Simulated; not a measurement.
Computed with DFT PBE, scalar-relativistic, plane waves, PAW. All cells share a 420 eV cutoff and Γ-centred k meshes spaced at most about 0.3 Å⁻¹ (about 0.25 or finer for metals, 2π included). No spin polarisation.

All energies are static (0 K, no zero-point motion).

**Question.** Which of these relaxed structures of GaW is the lowest in energy?
A.

Space group P4/mmm (No. 123). a = 3.328 Å, b = 3.328 Å, c = 2.788 Å, α = 90.00°, β = 90.00°, γ = 90.00°
```json
{"atom": "Ga", "site": "1d", "symmetry": "4/mmm", "x": "0.5000", "y": "0.5000", "z": "0.5000"}
{"atom": "W", "site": "1a", "symmetry": "4/mmm", "x": "0.0000", "y": "0.0000", "z": "0.0000"}
```

B.

Space group Fm-3m (No. 225). a = 5.131 Å, b = 5.131 Å, c = 5.131 Å, α = 90.00°, β = 90.00°, γ = 90.00°
```tsv
atom	site	symmetry	x	y	z
Ga	4b	m-3m	0.5000	0.0000	0.0000
W	4a	m-3m	0.0000	0.0000	0.0000
```

C.

Space group Pm-3m (No. 221). a = 3.127 Å, b = 3.127 Å, c = 3.127 Å, α = 90.00°, β = 90.00°, γ = 90.00°
| atom | site | symmetry | x | y | z |
| --- | --- | --- | --- | --- | --- |
| Ga | 1b | m-3m | 0.5000 | 0.5000 | 0.5000 |
| W | 1a | m-3m | 0.0000 | 0.0000 | 0.0000 |

**Answer.** A. The next of these, C, lies 42 meV/atom higher. Forms: A tetragonally distorted caesium chloride type, P4/mmm; C caesium chloride type, Pm-3m; B rock salt type, Fm-3m. Counting all near atoms (those within 1.25 times the shortest distance at each site; a plus sign parts nearer from farther groups): A has Ga 10+4, W 10+4; C has Ga 8+6, W 8+6; B has Ga 6, W 6. Origin: A, invented, then shaken at random and relaxed again; B and C, invented. Shaken at random and relaxed again, C falls into A, 42 meV/atom lower, so it is a saddle point or a shallow minimum. The lowest form computed isn't among them: it has Ga and W ordered on dhcp sites, space group P6_3/mmc (No. 194), 15.7 Å³/atom and lies 269 meV/atom below the best shown. Even the lowest of the cells shown lies +0.43 eV/atom against the elements.

Spin–orbit coupling, which can matter for W, is left out. Cells without such a test can be saddle points. Some types were kept out of the candidates beforehand, so the set may lack a known form.
